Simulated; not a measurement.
# LaSi (Pnma): a vacancy on La, part 2 of 2

What happens around a vacancy on La in LaSi (Pnma)? The defect sits in a supercell of 32 host atoms, whose cell is held.

DFT PBEsol, scalar-relativistic, plane waves, PAW. The steps go on from the part before.

## Step 4: The log goes on: V_La, charge +0, atoms relaxed at the host's cell

Output, continued:

```text
--- Band table (eV; the first three rows and the last of 14) ---
  k-point 0: bands = ["-22.1587", "-22.1198", "-22.1097", "-22.0821", "-22.0743", "-22.0435", "-22.0338", "-22.0329", "-22.0146", "-22.0084", "-21.9948", "-21.9889", "-21.9323", "-21.9246", "-21.8984", "-6.3220", "-6.3168", "-6.3034", "-6.2859", "-6.2698", "-6.2553", "-6.2368", "-6.2079", "-6.1938", "-6.1486", "-6.1288", "-6.1250", "-6.0837", "-6.0520", "-6.0241", "-6.0122", "-5.9852", "-5.9633", "-5.9514", "-5.9309", "-5.8593", "-5.8346", "-5.8267", "-5.8064", "-5.7654", "-5.7594", "-5.7250", "-5.7206", "-5.7194", "-5.7080", "-5.6739", "-5.6684", "-5.6560", "-5.6063", "-5.5790", "-5.5469", "-5.5270", "-5.5169", "-5.4976", "-5.4934", "-5.4869", "-5.4467", "-5.4351", "-5.3936", "-5.3413", "0.5536", "1.5154", "1.6068", "1.6346", "1.6464", "1.7008", "2.7056", "2.7807", "2.8444", "2.8744", "4.6477", "4.6734", "4.7135", "4.7310", "5.0572", "5.5412", "6.6748", "6.7367", "6.7698", "6.7827", "6.9026", "7.6827", "7.7114", "7.7163", "7.7486", "7.8271", "7.9421", "8.2336", "8.2592", "8.2721", "8.3350", "8.3531", "8.3834", "8.3869", "8.4641", "8.4961", "8.5225", "8.6081", "8.6386", "8.6403", "8.6901", "8.6929", "9.2167", "9.2606", "9.3450", "9.4453", "9.4471", "9.6663", "9.8099", "9.8446", "10.0457", "10.1071", "10.1090", "10.1886", "10.5787", "10.6164", "10.6459", "10.6713", "10.8190", "10.8279", "10.8686", "10.9523", "11.1756", "11.2575", "11.2722", "11.3450", "11.4683", "11.4895", "11.4945", "11.5064", "11.5233", "11.5986", "11.6322", "11.6639", "11.6835", "11.8651", "11.9219", "11.9598", "11.9930", "11.9971", "12.0292", "12.0487", "12.0511", "12.0687", "12.0709", "12.1582"]
  k-point 1: bands = ["-22.1527", "-22.1262", "-22.1097", "-22.0825", "-22.0754", "-22.0436", "-22.0345", "-22.0330", "-22.0149", "-22.0063", "-21.9944", "-21.9891", "-21.9307", "-21.9246", "-21.8993", "-6.3408", "-6.3212", "-6.2742", "-6.2668", "-6.2457", "-6.2270", "-6.2163", "-6.1971", "-6.1961", "-6.1652", "-6.1634", "-6.1296", "-6.1285", "-6.0668", "-6.0490", "-6.0098", "-5.9913", "-5.9885", "-5.9371", "-5.9320", "-5.8737", "-5.8596", "-5.8373", "-5.7857", "-5.7274", "-5.7267", "-5.7065", "-5.7035", "-5.6984", "-5.6825", "-5.6665", "-5.6624", "-5.6335", "-5.6057", "-5.6004", "-5.5835", "-5.5601", "-5.5386", "-5.5175", "-5.4852", "-5.4710", "-5.4489", "-5.4137", "-5.4117", "-5.3519", "0.7964", "1.2742", "1.5995", "1.6230", "1.6402", "1.6982", "2.7393", "2.7655", "2.8269", "2.8492", "4.6498", "4.6671", "4.7094", "4.7319", "5.0882", "5.3228", "6.8835", "6.8869", "6.9203", "6.9761", "7.0711", "7.5775", "7.6393", "7.6653", "7.6802", "7.7336", "7.9859", "8.0647", "8.0651", "8.1265", "8.1366", "8.3852", "8.4266", "8.4592", "8.4956", "8.4967", "8.6013", "8.6666", "8.7039", "8.7400", "8.7785", "8.8375", "9.2275", "9.2710", "9.3302", "9.3992", "9.4377", "9.5597", "9.8191", "9.8445", "9.9358", "9.9902", "10.0114", "10.1627", "10.3798", "10.3875", "10.5144", "10.8046", "10.8512", "10.8542", "10.9466", "11.0670", "11.0935", "11.1501", "11.1945", "11.2422", "11.2974", "11.3420", "11.4358", "11.6500", "11.7441", "11.8242", "11.8381", "11.8940", "11.9044", "11.9681", "11.9796", "12.0015", "12.0194", "12.0214", "12.0400", "12.0500", "12.0661", "12.0755", "12.0953", "12.1049"]
  k-point 2: bands = ["-22.1504", "-22.1191", "-22.1124", "-22.0935", "-22.0703", "-22.0517", "-22.0359", "-22.0247", "-22.0166", "-22.0059", "-21.9946", "-21.9888", "-21.9334", "-21.9196", "-21.8999", "-6.3876", "-6.3296", "-6.3039", "-6.2861", "-6.2702", "-6.2383", "-6.2199", "-6.1942", "-6.1710", "-6.1659", "-6.1368", "-6.1161", "-6.0762", "-6.0705", "-6.0437", "-6.0151", "-6.0051", "-5.9748", "-5.9313", "-5.8927", "-5.8583", "-5.8279", "-5.8170", "-5.7704", "-5.7477", "-5.7176", "-5.7127", "-5.6980", "-5.6896", "-5.6841", "-5.6779", "-5.6603", "-5.6359", "-5.6139", "-5.5888", "-5.5713", "-5.5585", "-5.5517", "-5.5226", "-5.5044", "-5.4800", "-5.4571", "-5.4316", "-5.4247", "-5.3673", "0.7788", "1.2506", "1.4522", "1.5017", "1.8787", "2.0016", "2.2470", "2.3636", "3.3033", "3.5472", "4.0231", "4.1611", "4.9965", "5.0609", "5.1368", "5.3324", "6.8801", "6.8914", "6.9506", "7.0104", "7.0957", "7.1933", "7.4113", "7.6651", "7.8234", "7.8832", "7.9281", "7.9906", "8.0309", "8.2092", "8.2736", "8.3183", "8.3744", "8.4098", "8.4491", "8.5329", "8.6536", "8.6801", "8.7813", "8.8199", "8.8578", "9.0574", "9.1407", "9.2031", "9.2695", "9.3475", "9.5436", "9.7321", "9.7876", "10.0015", "10.1266", "10.1759", "10.2189", "10.3011", "10.3066", "10.3652", "10.4538", "10.5530", "10.6264", "10.7881", "10.8763", "10.9568", "11.0554", "11.1207", "11.1771", "11.2026", "11.2865", "11.3880", "11.5127", "11.5953", "11.6356", "11.7158", "11.7778", "11.8237", "11.8502", "11.8762", "11.8939", "11.9126", "11.9410", "11.9761", "11.9974", "12.0134", "12.0485", "12.0794", "12.0970", "12.1260"]
  k-point 13: bands = ["-22.1445", "-22.1205", "-22.1119", "-22.0982", "-22.0689", "-22.0496", "-22.0417", "-22.0243", "-22.0187", "-22.0066", "-21.9935", "-21.9887", "-21.9349", "-21.9148", "-21.9000", "-6.4101", "-6.3452", "-6.3306", "-6.2926", "-6.2705", "-6.2611", "-6.2230", "-6.2136", "-6.1753", "-6.1684", "-6.1108", "-6.0734", "-6.0580", "-6.0270", "-6.0235", "-5.9937", "-5.9856", "-5.9507", "-5.9356", "-5.9095", "-5.8494", "-5.8344", "-5.8143", "-5.7924", "-5.7746", "-5.7577", "-5.7322", "-5.7001", "-5.6920", "-5.6655", "-5.6522", "-5.6232", "-5.6138", "-5.5966", "-5.5823", "-5.5716", "-5.5520", "-5.5352", "-5.5214", "-5.5039", "-5.4835", "-5.4749", "-5.4639", "-5.4387", "-5.4197", "1.0412", "1.2148", "1.2670", "1.4505", "1.7534", "1.9426", "2.3545", "2.3732", "3.5542", "3.5754", "3.8906", "4.1327", "4.9475", "5.0269", "5.2038", "5.2519", "6.9143", "6.9357", "7.0508", "7.2337", "7.2993", "7.3188", "7.4337", "7.5230", "7.5980", "7.7333", "7.7799", "7.8768", "7.9331", "8.0001", "8.1276", "8.1762", "8.4622", "8.4931", "8.5351", "8.6066", "8.6227", "8.6809", "8.7491", "8.8851", "9.0376", "9.1360", "9.2056", "9.2353", "9.3046", "9.4023", "9.4552", "9.6404", "9.7253", "9.9685", "10.1241", "10.1511", "10.2474", "10.2766", "10.3313", "10.4275", "10.4764", "10.5312", "10.6201", "10.7428", "10.8359", "10.9544", "11.0376", "11.1221", "11.1782", "11.2447", "11.3471", "11.4152", "11.4834", "11.5314", "11.6436", "11.6967", "11.7232", "11.8175", "11.8366", "11.8919", "11.9119", "11.9192", "11.9411", "12.0020", "12.0058", "12.0678", "12.0859", "12.1127", "12.1299", "12.1658"]
--- Relaxed structure (5 steps of the walk, 5 accepted, 0 SCFs on fresh bases) ---
  F+E_penalty+E_count = -102384.59736122 eV   max|allowed force component| = 2.655e-2 eV/Å
  atoms:
    - { symbol: La, position: [0.5299165966605199, 0.4038965594203351, 0.8194236432805863] }
    - { symbol: La, position: [0.02948688698648256, 0.9045198123145245, 0.819447562712824] }
    - { symbol: La, position: [0.278350985198737, 0.6530469447049818, 0.8210108488075608] }
    - { symbol: La, position: [0.6646990799960214, 0.03908257328005291, 0.3179076004042106] }
    - { symbol: La, position: [0.41671130307896964, 0.29256489899277016, 0.3211664982995236] }
    - { symbol: La, position: [0.9179002352698808, 0.7911744898507729, 0.321123892605028] }
    - { symbol: La, position: [0.17168225022582045, 0.5462653330843643, 0.3261486336177335] }
    - { symbol: La, position: [0.9687174646144643, 0.09951736310308551, 0.1731931933809304] }
    - { symbol: La, position: [0.7250816579848062, 0.3432849156309723, 0.17317898872117057] }
    - { symbol: La, position: [0.22035419592373118, 0.8475775179006989, 0.17910751231884922] }
    - { symbol: La, position: [0.4731151776205168, 0.5949547851102885, 0.1791658764918632] }
    - { symbol: La, position: [0.07611798916012644, 0.2057270866223979, 0.6829472945262637] }
    - { symbol: La, position: [0.8312691226534934, 0.4506984349176455, 0.6827870250450125] }
    - { symbol: La, position: [0.3451333506333242, 0.9660403576406891, 0.6857685552866296] }
    - { symbol: La, position: [0.5913497481668357, 0.7196172046415745, 0.6858137867914686] }
    - { symbol: Si, position: [0.11192909320329303, 0.4864710185892087, 0.9742014004924013] }
    - { symbol: Si, position: [0.8566072897121901, 0.731228715114471, 0.9677871295453114] }
    - { symbol: Si, position: [0.3567671268343026, 0.2312857536063262, 0.9679489334514357] }
    - { symbol: Si, position: [0.5994920920842135, 0.974082520308714, 0.9710090220008987] }
    - { symbol: Si, position: [0.9855321764860865, 0.3599747508645057, 0.46691868377358564] }
    - { symbol: Si, position: [0.7374304536704396, 0.607467400557155, 0.46698035792125553] }
    - { symbol: Si, position: [0.23280851515512574, 0.11195056307596614, 0.4665777598351487] }
    - { symbol: Si, position: [0.4859823762990319, 0.8604239604414905, 0.46274728638821405] }
    - { symbol: Si, position: [0.6463011435925293, 0.7692106901543179, 0.03350500050554872] }
    - { symbol: Si, position: [0.39463454283626187, 0.02088694486610107, 0.03341826798605915] }
    - { symbol: Si, position: [0.8987209905072975, 0.522317455651514, 0.03151161894406151] }
    - { symbol: Si, position: [0.14805850780303745, 0.2735864758969546, 0.03188429731286978] }
    - { symbol: Si, position: [0.7574358526467186, 0.8796710513634514, 0.5286743830697644] }
    - { symbol: Si, position: [0.5051350287697791, 0.13186836985384717, 0.5284686401555743] }
    - { symbol: Si, position: [0.01315891449284002, 0.6371390337427774, 0.5350036997851605] }
    - { symbol: Si, position: [0.2625304349331236, 0.3877012471980454, 0.5349602449430553] }
```

Run time: 3.9 min. Hardware: 8 threads of Arm Neoverse V1, shared host; peak memory 5.1 GiB.

Relaxation path:

```tsv
step	energy from step 1 (eV/cell)	largest force component (eV/Å)
1	0.0000	0.8631
2	-0.2683	0.3556
3	-0.3448	0.1084
4	-0.3546	0.0266
5	-0.3546	0.0265
```

Step 1 is the start. Step 5 solves the same geometry again.

The atom that moved most is Si19, by 0.17 Å.

It ends with free energy -102384.597 eV, no gap on the mesh.

Density in a lattice plane of the grid's cell (edges 9.93 and 10.28 Å, at 0.100 of the third edge), which holds La and Si.

Values in e/Å³, 12 rows by 12 columns:
```
0.13 0.20 0.16 0.24 0.32 0.17 0.10 0.11 0.09 0.04 0.02 0.04
0.10 0.12 0.14 0.22 0.21 0.22 0.12 0.04 0.02 0.01 0.01 0.04
0.10 0.15 0.11 0.12 0.25 0.50 0.13 0.03 0.02 0.01 0.02 0.05
0.71 0.71 0.12 0.10 0.18 0.19 0.14 0.10 0.04 0.03 0.05 0.12
0.78 0.35 0.16 0.26 0.22 0.26 0.37 0.29 0.08 0.05 0.07 0.22
0.12 0.13 0.38 0.21 0.41 0.40 0.14 0.31 0.10 0.10 0.08 0.09
0.08 0.18 0.35 0.32 0.30 0.33 0.33 0.19 0.87 1.08 0.17 0.07
0.12 0.17 0.25 0.19 0.12 0.13 0.11 0.45 1.70 1.26 0.13 0.08
1.50 0.50 0.10 0.08 0.10 0.11 0.12 0.28 0.59 0.18 0.09 0.58
1.50 0.45 0.07 0.08 0.13 0.26 0.28 0.15 0.14 0.13 0.26 1.63
0.63 0.11 0.08 0.09 0.23 0.38 0.35 0.22 0.29 0.21 0.24 1.09
0.11 0.16 0.11 0.13 0.35 0.37 0.20 0.22 0.28 0.13 0.05 0.07
```
Columns run along the first of these edges and rows up along the second, over one cell in 12 and 12 even steps from the bottom left corner. Atoms in the plane (fractional): La at (0.97, 0.17), Si at (0.23, 0.47).

ELF in the same plane.

Ten even steps from ' ' (0.02) to '@' (0.86):
```
##**==::..::++##%%%%**==--==**%%@@%%**::    ::++
**++--::::==##%%##++--....--++**##++--    ..--++
==--::::==##%%%%++::..........::::..      ..::==
::......==####==::--++++::                ....::
  ......::==--..::**##++..                ....  
==####--........::====::..::--::        ::......
@@@@@@==..::--::......--**%%##==::    ::::....++
@@@@**::--##%%##====**%%%%%%%%**--....::::..::##
**==..--%%@@@@%%%%##%%++--++##**--......::....==
....--%%@@++--++%%@@**::--++%%==..  ..      ....
::--**%%++==--**%%%%##**##%%++..==####==....::::
====##%%##**##%%####%%@@@@**::**@@@@@@##::..====
....--##@@@@%%**====**##++..++@@%%##@@##..::--::
==--::::**##==::....::--::..**@@@@@@%%::  ....--
@@@@**..::::..    ..::----..--**##++..    ..##@@
::@@%%....::......::**%%%%==......::::::..##%%::
++@@++..::--::..--**@@@@@@##====++####----@@**  
@@++..--==--::--**%%####%%##**##%%@@%%----@@@@@@
::::====--::::++##%%****##****%%@@@@%%--..==**++
--**++--....--**%%@@%%**++++**%%@@@@%%--      ..
```
Columns run along the first of these edges and rows up along the second, over one cell in 24 and 20 even steps from the bottom left corner. Atoms in the plane (fractional): La at (0.97, 0.17), Si at (0.23, 0.47).

Both are smooth fields of the valence electrons: close to the nuclei they are not physical.

Outside the cores ELF peaks at 0.89 beside Si, off the lines to its neighbours, 1.0 Å from Si; 0.89 in the shell around Si, 1.0 Å from Si; 0.88 on the Si–La line, 1.0 Å from Si.

## Step 5: The neighbours

| state | neighbours of the first change | largest move from the ideal sites (Å) | cell moment (μB) | gap on the mesh (eV) |
| --- | --- | --- | --- | --- |
| ideal sites | 2 Si at 3.11, 2 Si at 3.12, 1 Si at 3.21, 1 Si at 3.25, 1 Si at 3.26 Å |  | 0.00 |  |
| charge 0 | 1 Si at 3.12, 1 Si at 3.13, 2 Si at 3.15, 1 Si at 3.29, 1 Si at 3.30, 1 Si at 3.32 Å | 0.10 | 0.00 | none |

## Step 6: Results

The summary covers parts 1 to 2.

| quantity | value |
| --- | --- |
| formation energy, neutral | 3.13 eV |
| largest move, neutral | 0.10 Å |

In words: With atoms taken from and given to the elements' standard states, the neutral defect costs 3.13 eV; that is one limit of the chemical potentials, and it holds no correction for gases. In the neutral cell the 7 nearest neighbours move out by 0.04 Å on average. A cell of 32 atoms is small: the defect feels its images, and no test of size was made. Spin–orbit coupling is left out.
